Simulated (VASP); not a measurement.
# CsPbBr₃: ion-clamped dielectric tensor

CsPbBr₃, Pm-3m (no. 221), 5 atoms in the cell. LDA, ion-clamped dielectric tensor and Born charges; PAW potentials Pb_d, Cs_sv, Br (LDA set).

Geometry: relaxed with this functional.

## Input

INCAR:
```
PREC = Accurate
ENCUT = 380
EDIFF = 1E-8
ISMEAR = 0
SIGMA = 0.02
LREAL = False
LASPH = True
ALGO = Normal
NELM = 120
LWAVE = False
LCHARG = False
GGA = CA
LEPSILON = True
KPAR = 4
```

KPOINTS:
```
Automatic mesh
0
Gamma
  8 8 8
  0 0 0
```

POSCAR:
```
CsPbBr3
1.0
    5.7736636720      0.0000000000      0.0000000000
    0.0000000000      5.7736636720      0.0000000000
    0.0000000000      0.0000000000      5.7736636720
Pb Cs Br
1 1 3
Direct
    0.5000000000      0.5000000000      0.5000000000
    0.0000000000      0.0000000000      0.0000000000
    0.5000000000      0.5000000000      0.0000000000
    0.5000000000      0.0000000000      0.5000000000
    0.0000000000      0.5000000000      0.5000000000
```

Commands:
```
cat potpaw_LDA.64/Pb_d/POTCAR potpaw_LDA.64/Cs_sv/POTCAR potpaw_LDA.64/Br/POTCAR > POTCAR
mpirun -np 4 vasp_std > vasp.out
```

## Result

- Ion-clamped dielectric constant, mean: 5.65
- Refractive index at zero frequency, mean: 2.38

Ion-clamped dielectric tensor:

|  | x | y | z |
|---|---|---|---|
| x | 5.65 | -0.00 | 0.00 |
| y | -0.00 | 5.65 | -0.00 |
| z | 0.00 | -0.00 | 5.65 |

Born effective charges (e):

| atom | xx | yy | zz | largest off-diagonal |
|---|---|---|---|---|
| Pb1 | 4.40 | 4.40 | 4.40 | 0.00 |
| Cs2 | 1.35 | 1.35 | 1.35 | 0.00 |
| Br3 | -0.67 | -0.67 | -4.42 | 0.00 |
| Br4 | -0.67 | -4.42 | -0.67 | 0.00 |
| Br5 | -4.42 | -0.67 | -0.67 | 0.00 |

Limits: there is no spin-orbit coupling, which changes the gap and with it the response; the cell was relaxed beforehand at a higher cutoff and on a dense mesh; whether these settings would do for relaxing it wasn't tried.

VASP 6.6.1 took 234 s on 4 cores (Intel Xeon 6975P-C (Granite Rapids)), a shared host.
